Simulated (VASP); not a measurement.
# PbTe: relaxed cell and band gap, by functional

PbTe, Fm-3m (no. 225), 2 atoms in the cell.

| Functional | Volume (Å³/atom) | Change from the starting volume (fraction) | Gap, path and mesh (eV) | Time (s) |
|---|---|---|---|---|
| M06-L | 38.01 | 0.127 | 0.95 | 671 |
| MS1 | 34.14 | 0.012 | 0.77 | 232 |
| r2SCAN | 34.90 | 0.035 | 1.09 | 266 |
| sregTM v1 | 34.76 | 0.031 | 0.98 | 257 |
| sregTM v2 | 34.83 | 0.033 | 0.99 | 234 |

Limits: Spin-orbit coupling is left out, and with elements this heavy it changes the gap.

## Input of the first row

INCAR.step1:
```
PREC     = Accurate       # precision mode
ENCUT    = 600            # plane-wave cutoff, eV
EDIFF    = 1E-5           # SCF threshold, eV
ISMEAR   = 0              # smearing method
SIGMA    = 0.02           # smearing width, eV
LREAL    = False          # projectors in reciprocal space
LASPH    = True           # aspherical terms in the spheres
GGA_COMPAT= False        
ALGO     = Normal         # electronic algorithm
NELM     = 150            # most SCF steps
ISIF     = 2              # what is computed and relaxed
LWAVE    = True           # write WAVECAR
LCHARG   = False          # write CHGCAR
GGA      = PE             # functional
KPAR     = 2             
```

INCAR.step2, as INCAR.step1 but for:
```
- EDIFF = 1E-5
- ALGO = Normal
- ISIF = 2
- LWAVE = True
- GGA = PE
+ EDIFF = 1E-7
+ ALGO = All
+ ISIF = 3
+ LWAVE = False
+ METAGGA = M06L
+ LMIXTAU = True
+ IBRION = 2
+ EDIFFG = -0.005
+ NSW = 60
+ ISTART = 1
```

INCAR.step3, as INCAR.step2 but for:
```
- NSW = 60
- ISTART = 1
+ NSW = 40
```

INCAR.step4, as INCAR.step3 but for:
```
- ISIF = 3
- IBRION = 2
- EDIFFG = -0.005
- NSW = 40
+ ISIF = 2
+ NBANDS = 17
```

KPOINTS:
```
k-points
0
Gamma
  6 6 6
```

KPOINTS_OPT:
```
path GXWKGLUWLK,UX
8
line-mode
reciprocal
 0.0000000000  0.0000000000  0.0000000000  G
 0.5000000000  0.0000000000  0.5000000000  X

 0.5000000000  0.0000000000  0.5000000000  X
 0.5000000000  0.2500000000  0.7500000000  W

 0.5000000000  0.2500000000  0.7500000000  W
 0.3750000000  0.3750000000  0.7500000000  K

 0.3750000000  0.3750000000  0.7500000000  K
 0.0000000000  0.0000000000  0.0000000000  G

 0.0000000000  0.0000000000  0.0000000000  G
 0.5000000000  0.5000000000  0.5000000000  L

 0.5000000000  0.5000000000  0.5000000000  L
 0.6250000000  0.2500000000  0.6250000000  U

 0.6250000000  0.2500000000  0.6250000000  U
 0.5000000000  0.2500000000  0.7500000000  W

 0.5000000000  0.2500000000  0.7500000000  W
 0.5000000000  0.5000000000  0.5000000000  L

 0.5000000000  0.5000000000  0.5000000000  L
 0.3750000000  0.3750000000  0.7500000000  K

 0.6250000000  0.2500000000  0.6250000000  U
 0.5000000000  0.0000000000  0.5000000000  X
```

POSCAR.step1:
```
TePb
1.0
    0.0000000000      3.2310000000      3.2310000000
    3.2310000000      0.0000000000      3.2310000000
    3.2310000000      3.2310000000      0.0000000000
Pb Te
1 1
Direct
    0.0000000000      0.0000000000      0.0000000000
    0.5000000000      0.5000000000      0.5000000000
```

Commands (each step's output is kept before the next begins):
```
cat potpaw_PBE.64/Pb_d/POTCAR potpaw_PBE.64/Te/POTCAR > POTCAR
cp INCAR.step1 INCAR
cp POSCAR.step1 POSCAR
mpirun -np 2 vasp_std > vasp.out
cp INCAR.step2 INCAR
mpirun -np 2 vasp_std > vasp.out
cp CONTCAR POSCAR
rm WAVECAR CHG
cp INCAR.step3 INCAR
mpirun -np 2 vasp_std > vasp.out
cp CONTCAR POSCAR
rm WAVECAR CHG
cp INCAR.step4 INCAR
mpirun -np 2 vasp_std > vasp.out
```

Changes of the last row against the first:
```
(steps 2 and 3 and 4)
- ALGO = All
- METAGGA = M06L
+ ALGO = Normal
+ METAGGA = SREGTM2
```

VASP 6.6.1 took 671 s on 2 cores (AMD EPYC 9R45 (Zen 5)), a shared host.
